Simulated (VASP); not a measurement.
**CuO under changes of volume**

One of the cells (8.482 Å³/atom); the others are scaled copies at fixed shape and fractional positions:

```xyz
2
Lattice="2.5695 0.0000 0.0000 0.0000 2.5695 0.0000 0.0000 0.0000 2.5695" Properties=species:S:1:pos:R:3 pbc="T T T"
Cu    0.0000    0.0000    0.0000
O     1.2847    1.2847    1.2847
```

Measurements of this composition are mostly on another form, of space group No. 15.

```yaml
Program: VASP 6.6.1
Functional: r2SCAN
Potentials_or_basis: VASP PAW PBE potentials, release 64 (Cu, O)
Cutoff: 520 eV
k_mesh: 10 × 10 × 10
Occupations: fermi-dirac, width 0.05 eV
Spin: no spin polarisation
```

```csv
volume (Å³/atom),energy over the lowest point (meV/atom),pressure (GPa)
7.817,87.36,31.8
7.983,?,?
8.149,35.27,18.6
8.482,7.84,8.0
8.648,1.75,3.6
8.815,0.00,-0.4
```

Question: What does the run at 7.983 Å³/atom give?

Answer: Energy over the lowest point 57.90 meV/atom; pressure 25.0 GPa.

Worked out: A Birch-Murnaghan fit of order 3 (a polynomial in V^(-2/3)) to the other rows has its minimum at 8.80 Å³/atom with B0 = V·E''(V) = 197 GPa and B' = 5.2. It gives 57.85 meV/atom at 7.983 Å³/atom, against the run's 57.90, and -dE/dV = 25.0 GPa, against 25.0.

Energies are extrapolated to zero smearing.

Caveats: the PAW data sets were made with another functional, which shifts forces and pressure a little; an odd number of electrons without spin polarisation forces a metal; a magnetic or distorted state may lie lower; the run has no spin polarisation.

Run times: 6 timed runs behind this (r2SCAN equation of state; inputs of 2 atoms) took 41 to 49 s of wall time each (median 43 s), on one MPI rank of Intel Xeon Platinum 8259CL (Skylake/Cascade Lake). Launch command: `mpirun -np 1 vasp_std > vasp.out`. The hosts were shared with other jobs, which can slow a run.
